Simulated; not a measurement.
AlN in the zincblende structure at its r2SCAN geometry. One PBEsol run serves as the base. The settings are then varied one at a time, some on purpose to values that make no sense. Doubtful ones may also carry a cap on iterations. All numbers are computed, and spin polarisation is off unless an edit sets a moment.

Base input:
```yaml
crystal:
  lattice:
    - [0.0, 2.1848764208, 2.1848764208]
    - [2.1848764208, 0.0, 2.1848764208]
    - [2.1848764208, 2.1848764208, 0.0]
  atoms:
    - { symbol: Al, position: [0.0, 0.0, 0.0] }
    - { symbol: "N", position: [0.25, 0.25, 0.25] }
kpoints:
  mp_grid: { grid: [8, 8, 8] }
hamiltonian:
  xc: pbesol
scf:
  occupations: { method: fixed }
  n_extra_bands: 4
output:
  forces: true
  stress: true
  eigenvalues: true
  write_density: true
  write_potential: true
  elf: true
  volumetric_format: npy
```

Base results:
```
Basis set: ecut = 420 eV, 411 PW (Γ)
Symmetry: 24 space group operations
Space group: F-43m (ITA 216)
k-points: 29 of 512 (time reversal used)
SCF converged after 6 iterations
Free energy (F): -905.913234 eV
Fermi energy:    6.859954 eV
--- Stress (GPa, compression-positive) ---
        1.094587       0.000000       0.000000
        0.000000       1.094587       0.000000
        0.000000       0.000000       1.094587
  P = ⅓ Tr σ = 1.0946 GPa (10.946 kbar)
--- Band table (eV; the first three rows and the last of 29) ---
  k-point 0: bands = [-8.0825, 6.8600, 6.8600, 6.8600, 10.9662, 19.3162, 19.3162, 19.3162]
  k-point 1: bands = [-7.8533, 5.6678, 6.7810, 6.7810, 11.9145, 18.7412, 19.4870, 19.4870]
  k-point 2: bands = [-7.2233, 3.5749, 6.6034, 6.6034, 13.2258, 17.7240, 19.0682, 19.0682]
  k-point 28: bands = [-5.3038, 3.0609, 3.3816, 4.1314, 12.8016, 18.1171, 18.7192, 18.9631]
```
The gap over this mesh is 3.195 eV.

Command: `dft run input.yaml --threads 4 --pin off --max-ram 3686MiB --backend cpu --events-out ev --progress --plain --runs-dir out`. It took 0.38 s on 4 threads of Arm Neoverse V2 (shared host); peak host memory 0.26 GiB.

Question: Predict the outcome of this edit.
```yaml
scf:
  occupations: { method: tetrahedron }
```

Answer: Energy, stress and gap stay within 1 meV an atom, 0.1 GPa and 0.005 eV of the base.

Question: What happens with this change?
```yaml
scf:
  occupations: { method: methfessel_paxton, width: 0.05 }
```

Answer: Energy, stress and gap stay within 1 meV an atom, 0.1 GPa and 0.005 eV of the base. The width is small against the gap, so it doesn't matter.

Question: Predict the outcome of this edit.
```yaml
scf:
  occupations: { method: gaussian, width: 0.5 }
```

Answer: Energy, stress and gap stay within 1 meV an atom, 0.1 GPa and 0.005 eV of the base.

Question: What happens with this change?
```yaml
kpoints:
  mp_grid: { grid: [2, 2, 2] }
```

Answer: The free energy moves by +741 meV an atom, the mean stress by +4.52 GPa and the gap on the mesh by -0.497 eV (to 2.698). The mesh is too coarse.
Lines that differ from the base's log, and the results:
```
k-points: 3 of 8
SCF converged after 6 iterations
Free energy (F): -904.430930 eV
Fermi energy:    7.428115 eV
--- Stress (GPa, compression-positive) ---
        5.617093       0.000000       0.000000
        0.000000       5.617093       0.000000
        0.000000       0.000000       5.617093
  P = ⅓ Tr σ = 5.6171 GPa (56.171 kbar)
```

Question: Predict the outcome of this edit.
```yaml
basis:
  ecutwfc: 350
```

Answer: 331 plane waves in place of 411. The free energy moves by +32 meV an atom, the mean stress by -0.26 GPa and the gap on the mesh by +0.010 eV (to 3.205). The basis is too small: these are errors of the cutoff.
```
Warning: basis.ecutwfc = 350 eV is below the records' recommended 420 eV, and the density's cutoff is lower with it unless basis.ecutrho_ratio is high enough to keep the records' density cutoff: compare with a run at a higher cutoff
Basis set: ecut = 350 eV, 331 PW (Γ)
SCF converged after 6 iterations
Free energy (F): -905.849473 eV
Fermi energy:    6.853851 eV
--- Stress (GPa, compression-positive) ---
        0.835735       0.000000       0.000000
        0.000000       0.835735       0.000000
        0.000000       0.000000       0.835735
  P = ⅓ Tr σ = 0.8357 GPa (8.357 kbar)
```

Question: What happens with this change?
```yaml
scf:
  n_extra_bands: 24
```

Answer: Energy, stress and gap stay within 1 meV an atom, 0.1 GPa and 0.005 eV of the base. Empty bands don't enter the energy of an insulator with fixed occupations.

One of the further runs printed
```
SCF converged after 7 iterations
Free energy (F): -900.356266 eV
Fermi energy:    8.132521 eV
--- Forces (eV/Å), atoms counted from 1 ---
  atom   1  Al      1.43217      1.43217    -1.43217
  atom   2  N     -1.43220    -1.43220      1.43220
--- Stress (GPa, compression-positive) ---
       14.873163      -0.072414       0.072414
       -0.072414      14.873163       0.072414
        0.072414       0.072414      14.873163
  P = ⅓ Tr σ = 14.8732 GPa (148.732 kbar)
```

Question: Which setting had been changed?
A. kpoints.mp_grid.grid: [1, 1, 8]
B. hamiltonian.pseudopotentials: nc
C. scf.mixing.preconditioner: kerker
D. scf.occupations: fermi_dirac 0.5

Answer: A. The free energy moves by +2778 meV an atom, the mean stress by +13.78 GPa and the gap on the mesh by +0.340 eV (to 3.535). The mesh breaks the crystal's symmetry, so the stress, and any force that symmetry no longer fixes, lose it too. The gap changes mostly because other points are sampled; a mesh that misses a band edge overestimates it. The mesh is too coarse.

Question: The input is altered as follows. How does the run end?
```yaml
basis:
  ecutwfc: 200
```

Answer: 137 plane waves in place of 411. The free energy moves by +1846 meV an atom, the mean stress by +13.92 GPa and the gap on the mesh by -0.065 eV (to 3.130). The basis is too small: these are errors of the cutoff.
```
Warning: basis.ecutwfc = 200 eV is below the records' recommended 420 eV, and the density's cutoff is lower with it unless basis.ecutrho_ratio is high enough to keep the records' density cutoff: compare with a run at a higher cutoff
Basis set: ecut = 200 eV, 137 PW (Γ)
SCF converged after 6 iterations
Free energy (F): -902.221425 eV
Fermi energy:    7.038200 eV
--- Stress (GPa, compression-positive) ---
       15.010204       0.000000       0.000000
        0.000000      15.010204       0.000000
        0.000000       0.000000      15.010204
  P = ⅓ Tr σ = 15.0102 GPa (150.102 kbar)
```
